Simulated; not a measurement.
# Computed properties of AlB2N3 (ordering on zincblende)

All numbers come from a plane-wave code. All values are calculated for a non-magnetic cell, which may be hypothetical.

Structure: an ordered 6-atom cell of AlB2N3 on the zincblende lattice (Imm2), at its r2SCAN minimum. It is orthorhombic, Imm2 (No. 44); a = 2.723 Å, b = 8.172 Å, c = 3.913 Å in the conventional setting, 7.26 Å³ an atom. B is surrounded by 4 N at 1.57–1.64 Å; N is surrounded by 3 B at 1.58–1.64 Å and 1 Al at 1.86 Å; Al is surrounded by 4 N at 1.82–1.86 Å; N is surrounded by 2 B at 1.57 Å and 2 Al at 1.82 Å.

```
CELL_PARAMETERS angstrom
-1.36134 4.08584 1.95665
1.36134 -4.08584 1.95665
1.36134 4.08584 -1.95665
ATOMIC_POSITIONS crystal
B 0.67624 0.00563 0.67061
N 0.46083 0.27506 0.18578
B 0.33502 0.00563 0.32939
N 0.08928 0.27506 0.81422
Al 0.99832 0.99832 0.00000
N 0.69031 0.19031 0.50000
```

Gaps on the r2SCAN cell, each the least over its mesh and the special points:
```
 level    k mesh  gap (eV)      kind  edges  least direct gap (eV)
   PBE  12×12×12      3.14  indirect  Γ → T                   3.36
r2SCAN  12×12×12      3.69  indirect  Γ → T                   3.95
 HSE06     6×6×6      4.41  indirect  Γ → T                   4.73
  PBE0     6×6×6      5.16  indirect  Γ → T                   5.49
```
PBE: smearing of 0.02 eV; the others have fixed occupations.
Wave cutoffs: 420 eV, 500 eV (r2SCAN).
Points off the special ones are mesh points or PBE's searched band edges, reused at the other levels.

The HSE06 gap is indirect, 4.41 eV (Γ to T), below the direct gap of 4.73 eV at X. With r2SCAN, at Γ the top three valence levels group as 1+1+1 from the top, spread over 509 meV.

r2SCAN covers 44 % of the step from PBE to HSE06, while HSE06 needs about 4 times r2SCAN's rough cost (on a coarser mesh). Among these functionals the gap stays indirect.

r2SCAN (ground state on 10×10×10): The electronic dielectric tensor ε∞ is 4.55, 4.49 and 4.51 along x, y and z. Born charges, averaged over directions: B +2.10, N -2.35 to -2.27, Al +2.69 e.

The splittings at Γ are without spin-orbit coupling, which regroups them where it is of like size.

Run times: 7 timed runs behind this (inputs of 6 atoms) took 8.5 s to 4.2 min of wall time each (median 44 s), on 4 threads of Arm Neoverse V1. Among them: PBE band structure, 8.5 s; r2SCAN single point, 17 s; r2SCAN relaxation, 39 s; PBE relaxation, 44 s; PBE0 single point, 70 s; HSE06 single point, 72 s. Launch command: `dft run input.yaml --threads 4 --pin off --max-ram 6451MiB --backend cpu --events-out ev --progress --plain --runs-dir out`. This isn't a like-for-like benchmark. The hosts were shared with other jobs. The program was a development build.
